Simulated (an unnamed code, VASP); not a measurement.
**Ni in VASP and in the unnamed code**

Contents of INCAR:

```
ALGO     = Normal         # electronic algorithm
EDIFF    = 1E-7           # SCF threshold, eV
ENCUT    = 520            # plane-wave cutoff, eV
GGA      = PE             # functional
ISIF     = 2              # what is computed and relaxed
ISMEAR   = 0              # smearing method
LASPH    = True           # aspherical terms in the spheres
LCHARG   = True           # write CHGCAR
LELF     = True           # ELF
LREAL    = False          # projectors in reciprocal space
LVHAR    = True         
LWAVE    = False          # write WAVECAR
NBANDS   = 11             # bands
NELM     = 100            # most SCF steps
PREC     = Accurate       # precision mode
SIGMA    = 1.0            # smearing width, eV
```

File KPOINTS:

```
k-points
0
Gamma
  15 15 15
```

File POSCAR:

```
Ni
1.0
    0.0000000000      1.7572466680      1.7572466680
    1.7572466680      0.0000000000      1.7572466680
    1.7572466680      1.7572466680      0.0000000000
Ni
1
Direct
    0.0000000000      0.0000000000      0.0000000000
```

Input for the unnamed code:

```yaml
crystal:
  lattice:
    - [0.0, 1.757246668, 1.757246668]
    - [1.757246668, 0.0, 1.757246668]
    - [1.757246668, 1.757246668, 0.0]
  atoms:
    - { symbol: Ni, position: [0.0, 0.0, 0.0] }
hamiltonian:
  xc: pbe
  pseudopotentials:
    kind: paw
    paw:
      Ni: "pseudopotentials/Ni.paw"
basis:
  ecutwfc: 420
  fft_grid_basis: typed
kpoints:
  mp_grid: { grid: [15, 15, 15], shift: [0, 0, 0] }
magnetization:
  spin_polarized: false
scf:
  occupations: { method: gaussian, width: 1.0 }
  lower_state_search: "off"
output:
  stress: true
```

Alike in both runs: task single point; functional PBE; k mesh 15 × 15 × 15; occupations gaussian, width 1 eV; no spin polarisation.

|  | VASP | unnamed code |
| --- | --- | --- |
| version | VASP 6.6.1 | unnamed code |
| potentials or method | VASP PAW PBE potentials, release 64 (Ni) | plane waves (420 eV) with PAW, scalar-relativistic |
| plane-wave cutoff (eV) | 520 | 420 |
| valence electrons in the cell | 10 | 18 |

|  | VASP | unnamed code | unnamed code less VASP |
| --- | --- | --- | --- |
| pressure (GPa) | 4.3 | 4.3 | +0.04 |

With one functional, cell and mesh, what is left measures potentials, basis and numerics. The two sets of potentials don't hold the same shells in valence.

Caveats: the run has no spin polarisation. Spin polarisation is off, so any magnetic state and its effect on volume and gap are missing.

Time and hardware:

|  | VASP | unnamed code |
| --- | --- | --- |
| wall time | not given | 1.4 s |
| run on | 1 core | 1 thread |
| processor | AMD EPYC 7R13 | Intel Xeon Platinum 8259CL (Skylake/Cascade Lake) |
| launch command | `mpirun -np 1 vasp_std > vasp.out` | `dft run input.yaml --threads 1 --pin off --max-ram 3584MiB --backend cpu --events-out ev --progress --plain --runs-dir out` |

Each time is that of a single run on a host shared with other jobs, which can slow it. A run may also have computed things that aren't shown. The unnamed code was a development build. These times show the scale of the cost.
